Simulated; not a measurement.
Computed with an electronic-structure code, DFT PBE, scalar-relativistic, plane waves, PAW. Cutoff 420 eV, Γ-centred meshes of about 0.25 Å⁻¹ or finer for metals and 0.3 Å⁻¹ for insulators (2π included), Gaussian smearing. No spin polarisation.

A search over trial structures of In3B2H3 gave this relaxed cell.

```
In B H
1.0
     2.28168   -2.70802    0.00000
     2.28168    2.70802    0.00000
     0.00000    0.00000    9.33552
In B H
3 2 3
Cartesian
  0.0000 0.0000 7.0648
  0.0000 0.0000 2.2707
  2.2817 0.0000 0.0000
  3.0879 0.0000 4.6678
  1.4755 0.0000 4.6678
  1.1408 -1.3540 4.6678
  1.1408 1.3540 4.6678
  0.0000 0.0000 4.6678
```

Wave vectors count in units of this cell's reciprocal vectors.

**Question.** Is this structure dynamically stable?

**Answer.** No. The phonons on a 2×2×1 q mesh of the computed 8-atom cell go imaginary, to 1800i cm⁻¹ at q = (0.00, 0.00, 0.00). (Phonon run: 10×10×4 k mesh, Gaussian smearing of 0.10 eV.) With atoms moved at random and symmetry off, it falls by 351 meV/atom into P1 (No. 1). Conventional cell: a = 3.118 Å, b = 4.930 Å, c = 8.579 Å, α = 106.1°, β = 98.3°, γ = 93.0°. In on its first site has 2 H at 2.56–2.58 Å, 1 H at 3.04 Å, 2 B at 3.09–3.23 Å, 2 In at 3.12 Å, 5 H at 3.21–3.47 Å and 5 In at 3.43–3.64 Å; In on its second site has 2 B at 2.48 Å, 2 H at 2.90 Å, 7 In at 3.12–3.51 Å, 2 B at 3.27–3.31 Å and 1 H at 3.30 Å; B on its first site has 1 H at 1.22 Å, 1 H at 1.34 Å, 2 B at 1.70–1.79 Å and 1 In at 2.48 Å; H on its first site is surrounded by 1 B at 1.22 Å, 1 H at 2.04 Å, 1 H at 2.21 Å, 1 H at 2.43 Å, 2 B at 2.51–2.55 Å and 1 In at 2.56 Å; 4 more sites not described.

```
In B H
1.0
     3.11753    0.00000    0.00000
    -0.26053    4.92317    0.00000
    -1.24413   -2.44429    8.12914
In B H
3 2 3
Cartesian
  -0.4419 4.0931 1.9040
  1.2990 1.6725 6.5212
  -0.1045 -0.7902 8.0715
  0.4724 1.3407 4.2065
  2.0824 2.1177 4.2109
  1.9956 3.3331 4.2499
  1.2868 1.7260 3.2212
  0.5379 0.1236 4.1960
```

Phonons of metals hang on the k mesh and the smearing.

Wall-clock times, where recorded: PBE cell relaxation (2 runs, 8 atoms), 2.3 to 7 min each on 1 to 4 threads; PBE phonon run, 15 min on 3 threads. They ran on Intel Xeon at 2.7 GHz. Launch command of the longest: `dft run input.yaml --threads 3 --pin off --max-ram 7680MiB --backend cpu --events-out ev --progress --plain --runs-dir out`. Each time covers all that its run computed. The hosts were shared, so the times are rough. The program was a development build.
